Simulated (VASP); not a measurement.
# LiH: phonons on a machine-learned force field

LiH, Fm-3m (no. 225), 2 atoms in the cell. PBE, phonons by finite differences on a machine-learned force field; PAW potentials Li, H (PBE set).

Atoms in the training cell: 64; Temperature the field is meant for (K): 300.

## Input

INCAR.step1:
```
  ML_LMLFF = True
  ML_MODE = run
  LWAVE = False
  LCHARG = False
  IBRION = 2
  ISIF = 3
  NSW = 300
  EDIFFG = -1E-4
```

INCAR.step2:
```
  ML_LMLFF = True
  ML_MODE = run
  LWAVE = False
  LCHARG = False
  IBRION = 6
  NFREE = 4
  POTIM = 0.015
  NSW = 1
  ISIF = 2
  LPHON_DISPERSION = True
  PHON_NWRITE = -3
```

KPOINTS:
```
k-points
0
Gamma
  1 1 1
```

QPOINTS:
```
path GXWKGLUWLK,UX
10
line-mode
reciprocal
 0.0000000000  0.0000000000  0.0000000000  G
 0.5000000000  0.0000000000  0.5000000000  X

 0.5000000000  0.0000000000  0.5000000000  X
 0.5000000000  0.2500000000  0.7500000000  W

 0.5000000000  0.2500000000  0.7500000000  W
 0.3750000000  0.3750000000  0.7500000000  K

 0.3750000000  0.3750000000  0.7500000000  K
 0.0000000000  0.0000000000  0.0000000000  G

 0.0000000000  0.0000000000  0.0000000000  G
 0.5000000000  0.5000000000  0.5000000000  L

 0.5000000000  0.5000000000  0.5000000000  L
 0.6250000000  0.2500000000  0.6250000000  U

 0.6250000000  0.2500000000  0.6250000000  U
 0.5000000000  0.2500000000  0.7500000000  W

 0.5000000000  0.2500000000  0.7500000000  W
 0.5000000000  0.5000000000  0.5000000000  L

 0.5000000000  0.5000000000  0.5000000000  L
 0.3750000000  0.3750000000  0.7500000000  K

 0.6250000000  0.2500000000  0.6250000000  U
 0.5000000000  0.0000000000  0.5000000000  X
```

POSCAR.step1:
```
LiH
1.0
    0.0000000000      2.0367500000      2.0367500000
    2.0367500000      0.0000000000      2.0367500000
    2.0367500000      2.0367500000      0.0000000000
Li H
1 1
Direct
    0.0000000000      0.0000000000      0.0000000000
    0.5000000000      0.5000000000      0.5000000000
```

POSCAR.step2:
```
LiH
1.0
    0.0000000000     12.2205000000     12.2205000000
   12.2205000000      0.0000000000     12.2205000000
   12.2205000000     12.2205000000      0.0000000000
Li H
216 216
Direct
    0.0000000000      0.0000000000      0.0000000000
    0.0000000000      0.0000000000      0.1666666667
    0.0000000000      0.0000000000      0.3333333333
    0.0000000000      0.0000000000      0.5000000000
    0.0000000000      0.0000000000      0.6666666667
    0.0000000000      0.0000000000      0.8333333333
    0.0000000000      0.1666666667      0.0000000000
    0.0000000000      0.1666666667      0.1666666667
    0.0000000000      0.1666666667      0.3333333333
    0.0000000000      0.1666666667      0.5000000000
    0.0000000000      0.1666666667      0.6666666667
    0.0000000000      0.1666666667      0.8333333333
    0.0000000000      0.3333333333      0.0000000000
    0.0000000000      0.3333333333      0.1666666667
    0.0000000000      0.3333333333      0.3333333333
    0.0000000000      0.3333333333      0.5000000000
    0.0000000000      0.3333333333      0.6666666667
    0.0000000000      0.3333333333      0.8333333333
    0.0000000000      0.5000000000      0.0000000000
    0.0000000000      0.5000000000      0.1666666667
    0.0000000000      0.5000000000      0.3333333333
    0.0000000000      0.5000000000      0.5000000000
    0.0000000000      0.5000000000      0.6666666667
    0.0000000000      0.5000000000      0.8333333333
    0.0000000000      0.6666666667      0.0000000000
    0.0000000000      0.6666666667      0.1666666667
    0.0000000000      0.6666666667      0.3333333333
    0.0000000000      0.6666666667      0.5000000000
    0.0000000000      0.6666666667      0.6666666667
    0.0000000000      0.6666666667      0.8333333333
    0.0000000000      0.8333333333      0.0000000000
    0.0000000000      0.8333333333      0.1666666667
    0.0000000000      0.8333333333      0.3333333333
    0.0000000000      0.8333333333      0.5000000000
    0.0000000000      0.8333333333      0.6666666667
    0.0000000000      0.8333333333      0.8333333333
    0.1666666667      0.0000000000      0.0000000000
    0.1666666667      0.0000000000      0.1666666667
    0.1666666667      0.0000000000      0.3333333333
    0.1666666667      0.0000000000      0.5000000000
    0.1666666667      0.0000000000      0.6666666667
    0.1666666667      0.0000000000      0.8333333333
    0.1666666667      0.1666666667      0.0000000000
    0.1666666667      0.1666666667      0.1666666667
    0.1666666667      0.1666666667      0.3333333333
    0.1666666667      0.1666666667      0.5000000000
    0.1666666667      0.1666666667      0.6666666667
    0.1666666667      0.1666666667      0.8333333333
    0.1666666667      0.3333333333      0.0000000000
    0.1666666667      0.3333333333      0.1666666667
    0.1666666667      0.3333333333      0.3333333333
    0.1666666667      0.3333333333      0.5000000000
    0.1666666667      0.3333333333      0.6666666667
    0.1666666667      0.3333333333      0.8333333333
    0.1666666667      0.5000000000      0.0000000000
    0.1666666667      0.5000000000      0.1666666667
    0.1666666667      0.5000000000      0.3333333333
    0.1666666667      0.5000000000      0.5000000000
    0.1666666667      0.5000000000      0.6666666667
    0.1666666667      0.5000000000      0.8333333333
    0.1666666667      0.6666666667      0.0000000000
    0.1666666667      0.6666666667      0.1666666667
    0.1666666667      0.6666666667      0.3333333333
    0.1666666667      0.6666666667      0.5000000000
    0.1666666667      0.6666666667      0.6666666667
    0.1666666667      0.6666666667      0.8333333333
    0.1666666667      0.8333333333      0.0000000000
    0.1666666667      0.8333333333      0.1666666667
    0.1666666667      0.8333333333      0.3333333333
[... 311 lines left out ...]
    0.7500000000      0.5833333333      0.4166666667
    0.7500000000      0.5833333333      0.5833333333
    0.7500000000      0.5833333333      0.7500000000
    0.7500000000      0.5833333333      0.9166666667
    0.7500000000      0.7500000000      0.0833333333
    0.7500000000      0.7500000000      0.2500000000
    0.7500000000      0.7500000000      0.4166666667
    0.7500000000      0.7500000000      0.5833333333
    0.7500000000      0.7500000000      0.7500000000
    0.7500000000      0.7500000000      0.9166666667
    0.7500000000      0.9166666667      0.0833333333
    0.7500000000      0.9166666667      0.2500000000
    0.7500000000      0.9166666667      0.4166666667
    0.7500000000      0.9166666667      0.5833333333
    0.7500000000      0.9166666667      0.7500000000
    0.7500000000      0.9166666667      0.9166666667
    0.9166666667      0.0833333333      0.0833333333
    0.9166666667      0.0833333333      0.2500000000
    0.9166666667      0.0833333333      0.4166666667
    0.9166666667      0.0833333333      0.5833333333
    0.9166666667      0.0833333333      0.7500000000
    0.9166666667      0.0833333333      0.9166666667
    0.9166666667      0.2500000000      0.0833333333
    0.9166666667      0.2500000000      0.2500000000
    0.9166666667      0.2500000000      0.4166666667
    0.9166666667      0.2500000000      0.5833333333
    0.9166666667      0.2500000000      0.7500000000
    0.9166666667      0.2500000000      0.9166666667
    0.9166666667      0.4166666667      0.0833333333
    0.9166666667      0.4166666667      0.2500000000
    0.9166666667      0.4166666667      0.4166666667
    0.9166666667      0.4166666667      0.5833333333
    0.9166666667      0.4166666667      0.7500000000
    0.9166666667      0.4166666667      0.9166666667
    0.9166666667      0.5833333333      0.0833333333
    0.9166666667      0.5833333333      0.2500000000
    0.9166666667      0.5833333333      0.4166666667
    0.9166666667      0.5833333333      0.5833333333
    0.9166666667      0.5833333333      0.7500000000
    0.9166666667      0.5833333333      0.9166666667
    0.9166666667      0.7500000000      0.0833333333
    0.9166666667      0.7500000000      0.2500000000
    0.9166666667      0.7500000000      0.4166666667
    0.9166666667      0.7500000000      0.5833333333
    0.9166666667      0.7500000000      0.7500000000
    0.9166666667      0.7500000000      0.9166666667
    0.9166666667      0.9166666667      0.0833333333
    0.9166666667      0.9166666667      0.2500000000
    0.9166666667      0.9166666667      0.4166666667
    0.9166666667      0.9166666667      0.5833333333
    0.9166666667      0.9166666667      0.7500000000
    0.9166666667      0.9166666667      0.9166666667
```

Commands (each step's output is kept before the next begins):
```
cat potpaw_PBE.64/Li/POTCAR potpaw_PBE.64/H/POTCAR > POTCAR
cp ../ML_FF.fit ML_FF
cp INCAR.step1 INCAR
cp POSCAR.step1 POSCAR
mpirun -np 1 vasp_gam > vasp.out
cp INCAR.step2 INCAR
cp POSCAR.step2 POSCAR
mpirun -np 4 vasp_gam > vasp.out
```

## Result

- Highest frequency (cm⁻¹): 1047
- Lowest frequency, negative if imaginary (cm⁻¹): 0.0
- Atoms in the supercell: 432

Frequencies at the named points (cm⁻¹):

| Point | Frequencies |
|---|---|
| G | -0, 0, 0, 559, 559, 559 |
| X | 299, 299, 387, 798, 798, 999 |
| W | 333, 351, 351, 841, 905, 905 |
| K | 288, 365, 369, 793, 897, 946 |
| L | 257, 257, 503, 731, 731, 1039 |
| U | 288, 365, 369, 793, 897, 946 |

Limits: The field has no long-range dipole term, so there is no LO-TO splitting; the phonons are those of the given lattice: the second step repeats it, not the cell that the first step relaxed.

VASP 6.6.1 took 84 s on 4 cores (AMD EPYC 9R45 (Zen 5)), a shared host.
